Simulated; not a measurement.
# Relaxing rubidium (hcp)

All numbers below come from DFT, BLYP, plane waves (420 eV) with PAW, scalar-relativistic. (PAW data from PBE, frozen cores regenerated.)

k-point mesh 7×7×4, Fermi-Dirac smearing 0.1 eV, no spin polarisation. Cell and atoms relax.

Starting structure:

```
Rb
1.0
     4.97566    0.00000    0.00000
    -2.48783    4.30905    0.00000
     0.00000    0.00000    8.12526
Rb
2
Direct
  0.33333 0.66667 0.25000
  0.66667 0.33333 0.75000
```

Question: What cell does the relaxation end in?

Answer: P6_3/mmc with a = 5.120 Å, c = 8.429 Å (c/a = 1.646); 95.68 Å³ per atom against 87.10 at the start (9.8 %).

Question: How much energy does the relaxation gain?

Answer: 6.6 meV per atom.

Cost: the BLYP relaxation behind this (2 atoms in its input) took 5.4 s of wall time on 2 threads of Arm Neoverse V2. The host was shared, so the time is rough. The program was a development build.
